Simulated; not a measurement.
Lattice vibrations of NbMo₃S₈ at Γ

Computed with an electronic-structure code, DFT PBE, scalar-relativistic, plane waves, PAW. Plane waves to 420 eV; Γ-centred k mesh 12×12×2; Fermi-Dirac smearing of 0.15 eV. No spin polarisation. Phonons by linear response, acoustic sum rule imposed.

Equilibrium structure at this level:
```
CELL_PARAMETERS angstrom
3.25377 0.00000 0.00000
-1.62688 2.81785 0.00000
0.00000 0.00000 27.06553
ATOMIC_POSITIONS crystal
Nb 0.00000 0.00000 0.00000
Mo 0.00000 0.00000 0.75183
Mo 0.00000 0.00000 0.24817
Mo 0.00000 0.00000 0.50000
S 0.33333 0.66667 0.80922
S 0.33333 0.66667 0.05898
S 0.33333 0.66667 0.30559
S 0.33333 0.66667 0.55742
S 0.66667 0.33333 0.94102
S 0.66667 0.33333 0.19078
S 0.66667 0.33333 0.44258
S 0.66667 0.33333 0.69441
```

The structure comes from a generated guess, relaxed at this level; another structure or a mixture of phases may lie lower. In a metal, frequencies depend on the k mesh and the smearing, soft modes most. No dispersion correction is applied, so modes and constants that involve weak contacts between layers, chains or molecules come out too soft.

Q: Is this structure stable against zone-centre distortions?

A: Yes, at Γ: no optical mode is imaginary. Strains and other wave vectors aren't tested by this run.

Q: List the optical modes at Γ (i marks imaginary ones).

A:
```csv
frequency (meV),degeneracy
0.7,2
0.7,2
1.0,2
1.2,1
1.3,1
1.8,1
24.1,4
24.2,2
27.2,2
30.8,2
31.1,6
43.2,1
43.3,1
43.3,1
44.0,1
47.8,1
47.8,1
47.8,1
51.0,1
```

The PBE phonon run behind this needed 19 min on 4 threads of Intel Xeon at 2.5 GHz (Skylake/Cascade Lake), with a peak memory of 4.4 GiB. Command: `dft run input.yaml --threads 4 --pin off --max-ram 8192MiB --backend cpu --events-out ev --progress --plain --runs-dir out`. The host was shared, and the program was a development build.
